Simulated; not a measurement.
input.yaml

```yaml
crystal:
  lattice:
    - [4.5420070159, 0.0, 0.0]
    - [0.0, 4.5420070159, 0.0]
    - [0.0, 0.0, 4.5420070159]
  atoms:
    - { symbol: Ni, position: [1.0, 0.0, 1.0], spin: 0.609 }
    - { symbol: Ni, position: [0.5, 0.5, 0.5], spin: 0.609 }
    - { symbol: Ni, position: [0.25, 1.0, 0.5], spin: 0.599 }
    - { symbol: Ni, position: [0.75, 0.0, 0.5], spin: 0.599 }
    - { symbol: Ni, position: [0.5, 0.25, 1.0], spin: 0.599 }
    - { symbol: Ni, position: [0.5, 0.75, 1.0], spin: 0.599 }
    - { symbol: Ni, position: [0.0, 0.5, 0.25], spin: 0.599 }
    - { symbol: Ni, position: [0.0, 0.5, 0.75], spin: 0.599 }
hamiltonian:
  xc: blyp
  pseudopotentials:
    kind: paw
    paw:
      Ni: "pseudopotentials/Ni.paw"
basis:
  ecutwfc: 420
  fft_grid_basis: typed
kpoints:
  mp_grid: { grid: [8, 8, 8], shift: [0, 0, 0] }
magnetization:
  spin_polarized: true
scf:
  occupations: { method: fermi_dirac, width: 0.05 }
output:
  write_density: true
  write_potential: true
  elf: true
  volumetric_format: npy
```

and its output:

```
Engine: dft, aarch64-unknown-linux-gnu
Pseudopotentials: kind: paw
Pseudopotential: Ni, paw, valence charge 18, recommended cutoff 420 eV (normal) 
Functional definition: BLYP
  parameter beta = 0.0042
  parameter a = 0.04918
  parameter b = 0.132
  parameter c = 0.2533
  parameter d = 0.349
  exchange = b88_x(beta = beta)
  correlation = lyp_c(a = a, b = b, c = c, d = d)
Crystal: 8 atoms, lattice volume = 93.701 Å³
Basis set: ecut = 420 eV, 1839 PW (Γ), exchange–correlation on 64×64×64 points (8 copies of the dense FFT grid, shifted against one another)
Bands: 90, of which v1, the nominal top of the filled ones, is band 72 counted from 1 (71 counted from 0)
Symmetry: 48 space group operations
Space group: Pm-3n (ITA 223), of the structure as read, at distance tolerance 4.5e-5 Å
Magnetic group: BNS 223.104 (UNI 1606), of the structure as read, at distance tolerance 4.5e-5 Å
k-points: 35 of 512
Non-local potential: Ni, projectors of the file, l = 0: 3, l = 1: 2, l = 2: 3, l = 3: 1
PAW form: soft (Blöchl's): semilocal exchange-correlation on the pseudo side does not see the compensation charge
PAW frozen core: Ni, regenerated for the run's functional, and the local potential with it (the file was generated under x = pbe(κ = 0.804, μ = 0.2195149727645171), c = pbe(β = 0.06672455060314922))
PAW one-centre angular grid: Ni, 590 points (default); XC on 64 Gauss nodes
Initial density: superposition of atomic densities (chi_scale 0.1, normalization cell)
Starting moments: Σ|m| = 4.812 μB on 8 of 8 sites
Initial wavefunctions: pseudopotential atomic-orbital guess
Functional: x = b88, c = lyp
iter 1 solved again at ethr=6.13e-4 eV; its pass at ethr=3.10e-3 eV (dr2=8.83e-1 eV) is discarded
SCF iter   1: F=—  HF=-46775.951427 eV  |F-HF|=—  |Δ(HF+E_count)|=         —  Δρ=6.15e-2 (↑2.57e-2 ↓6.15e-2)  dr2=8.89e-1  dr2_m=1.53e0  M=6.115 μB ∫|m|=6.472 μB  β_m=0.30  ethr=6.13e-4  ⟨swp⟩=2.2  Hψ=26430  notcnv=0
Mixer restart at iter 1: flushing history
...
  E_ewald      = -23680.545139
  E_core_change = 0.030698  (= ΣΔE_core)
  E_smearing   = -0.159466  (= −TS)
  E_closure    = 0.000000  (closes the sum)
  Σ components = -46785.290414   (vs F -46785.290414, Δ=0.00e0)
--- Band table (eV; the first three rows and the last of 70) ---
  k-point 0 ↑: bands = ["-86.3047", "-86.3015", "-86.2333", "-86.2296", "-86.2296", "-86.1955", "-86.1955", "-86.1955", "-47.0703", "-47.0703", "-47.0533", "-46.8024", "-46.8024", "-46.8024", "-46.7972", "-46.7972", "-46.7972", "-46.7647", "-46.7647", "-46.7647", "-46.6114", "-46.6114", "-46.6114", "-46.5850", "-46.5850", "-46.5850", "-46.5791", "-46.5791", "-46.5791", "-46.5735", "-46.5735", "-46.5735", "8.5111", "12.4507", "12.4507", "13.0477", "13.4406", "13.4406", "13.4406", "13.5105", "13.9038", "13.9038", "13.9038", "14.0018", "14.0018", "14.0018", "14.2647", "14.2647", "14.4976", "14.5420", "14.5420", "14.6858", "14.6858", "14.6858", "14.9618", "14.9618", "14.9618", "15.6207", "15.6207", "15.6207", "15.7330", "15.7330", "15.7330", "15.8462", "15.8462", "16.1484", "16.1484", "16.2754", "16.2754", "16.2754", "16.4511", "16.4511", "16.4511", "18.0443", "18.0443", "18.0443", "19.3963", "19.3963", "19.6331", "24.8267", "24.8267", "24.8267", "24.8724", "24.8724", "26.0187", "26.0187", "26.0187", "26.7256", "26.7256", "26.7256"]
  k-point 1 ↑: bands = ["-86.3045", "-86.3016", "-86.2329", "-86.2298", "-86.2286", "-86.1969", "-86.1955", "-86.1955", "-47.0703", "-47.0650", "-47.0482", "-46.8023", "-46.8023", "-46.7997", "-46.7976", "-46.7974", "-46.7974", "-46.7738", "-46.7650", "-46.7650", "-46.6121", "-46.6118", "-46.6118", "-46.5845", "-46.5844", "-46.5844", "-46.5822", "-46.5788", "-46.5788", "-46.5740", "-46.5737", "-46.5737", "8.6330", "12.3632", "12.5251", "12.8844", "13.4240", "13.4240", "13.5138", "13.5983", "13.8411", "13.8760", "13.8760", "13.9159", "14.0309", "14.0309", "14.1521", "14.4221", "14.4332", "14.5510", "14.5640", "14.6118", "14.6118", "14.6885", "15.0431", "15.0516", "15.0516", "15.5351", "15.6095", "15.6095", "15.6191", "15.7773", "15.7773", "15.8397", "16.0459", "16.0983", "16.1227", "16.2970", "16.2970", "16.3162", "16.4140", "16.4140", "16.4555", "17.3217", "18.1300", "18.1300", "19.3753", "19.5144", "20.5546", "23.6008", "23.9076", "23.9076", "24.0996", "25.7633", "26.1279", "26.1568", "26.1568", "27.7838", "27.7838", "27.8419"]
  k-point 2 ↑: bands = ["-86.3039", "-86.3017", "-86.2325", "-86.2303", "-86.2252", "-86.2007", "-86.1955", "-86.1955", "-47.0702", "-47.0633", "-47.0205", "-46.8157", "-46.8021", "-46.8021", "-46.7978", "-46.7978", "-46.7929", "-46.7833", "-46.7657", "-46.7657", "-46.6134", "-46.6126", "-46.6126", "-46.5903", "-46.5833", "-46.5831", "-46.5831", "-46.5780", "-46.5780", "-46.5752", "-46.5740", "-46.5740", "8.9932", "11.9665", "12.6679", "12.6935", "13.3922", "13.3922", "13.4727", "13.6843", "13.7351", "13.7885", "13.7885", "13.9519", "14.0930", "14.0930", "14.1760", "14.3111", "14.5773", "14.5910", "14.6211", "14.6211", "14.6556", "14.6605", "15.0718", "15.0718", "15.2106", "15.3111", "15.5689", "15.5689", "15.6136", "15.8372", "15.8847", "15.8847", "16.0163", "16.0552", "16.2390", "16.2965", "16.2965", "16.3752", "16.4326", "16.4326", "16.4626", "16.4863", "18.3666", "18.3666", "19.3172", "19.4614", "21.9292", "22.5377", "22.6413", "22.6413", "23.5862", "26.2680", "26.4484", "26.4484", "26.4514", "29.4957", "29.4957", "29.5931"]
  k-point 34 ↓: bands = ["-85.4960", "-85.4960", "-85.4329", "-85.4329", "-85.4329", "-85.4329", "-85.4329", "-85.4329", "-46.0867", "-46.0867", "-46.0867", "-46.0867", "-46.0867", "-46.0867", "-45.9978", "-45.9978", "-45.9978", "-45.9978", "-45.9978", "-45.9978", "-45.9070", "-45.9070", "-45.8759", "-45.8759", "-45.8759", "-45.8759", "-45.8759", "-45.8759", "-45.8709", "-45.8709", "-45.8709", "-45.8709", "12.9740", "12.9740", "12.9740", "12.9740", "12.9740", "12.9740", "13.0162", "13.0162", "14.4156", "14.4156", "14.4156", "14.4156", "14.9791", "14.9791", "14.9791", "14.9791", "14.9791", "14.9791", "15.0165", "15.0165", "15.0165", "15.0165", "15.0165", "15.0165", "16.2095", "16.2095", "16.2095", "16.2095", "16.2095", "16.2095", "16.8252", "16.8252", "16.8252", "16.8252", "16.8252", "16.8252", "16.8825", "16.8825", "16.8825", "16.8825", "17.6681", "17.6681", "17.6681", "17.6681", "17.6681", "17.6681", "17.8617", "17.8617", "30.8300", "30.8300", "30.8300", "30.8300", "30.8300", "30.8300", "30.8621", "30.8621", "30.8621", "30.8621"]
```

Command:

```sh
dft run input.yaml --threads 4 --pin off --max-ram 8192MiB --backend cpu --events-out ev --progress --plain --runs-dir out
```

On 4 threads of Arm Neoverse V2 (shared host) this took about 19 s of wall time and 74 s of CPU time, with 0.79 GiB at the peak.
